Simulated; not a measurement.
**Formation energy of BaSn**

```yaml
crystal:
  lattice:
    - [2.68050, -6.35533, 0.00000]
    - [2.68050, 6.35533, 0.00000]
    - [0.00000, 0.00000, 4.72715]
  atoms:
    - { symbol: Ba, position: [0.86530, 0.13470, 0.25000] }
    - { symbol: Ba, position: [0.13470, 0.86530, 0.75000] }
    - { symbol: Sn, position: [0.57329, 0.42671, 0.25000] }
    - { symbol: Sn, position: [0.42671, 0.57329, 0.75000] }
```

The cell comes from a relaxation on PAW files under the same functional, begun from a database entry that needn't be the ground state.

Computed with an electronic-structure code; functional PBE, scalar-relativistic. Settings: a Γ-centred 8×8×8 k mesh, Fermi–Dirac smearing of 0.05 eV, no spin polarisation. Methods: LAPW: all electrons, basis error target 0.5 meV/atom; PAW: frozen-core files, cutoff 420 eV.

The elements are taken as Ba bcc, Sn alpha-Sn, each relaxed on PAW files under the same functional and computed by the same method as the compound; zero-point and thermal terms are left out.

Spin–orbit coupling is left out, which matters for the heavy atoms.

Problem. What is the formation energy by LAPW, and how far do the other methods lie from it?

Solution. -0.719 eV/atom; PAW +0.2 meV/atom. The compound is bound against these elements; other compounds of the system weren't compared.

Problem. Give the LAPW value for one formula unit in kJ/mol.

Solution. -0.719 eV/atom × 2 atoms × 96.485 kJ/(mol·eV) = -138.7 kJ/mol, at zero temperature and without zero-point motion.

Run times: of two timed runs behind this (inputs of 4 atoms), the shorter took 32 s of wall time and the longer 4 min, on one thread of Arm Neoverse V2. Launch command: `dft run input.yaml --threads 1 --pin off --max-ram 3072MiB --backend cpu --events-out ev --progress --plain --runs-dir out`. The hosts were shared with other jobs. The program was a development build.
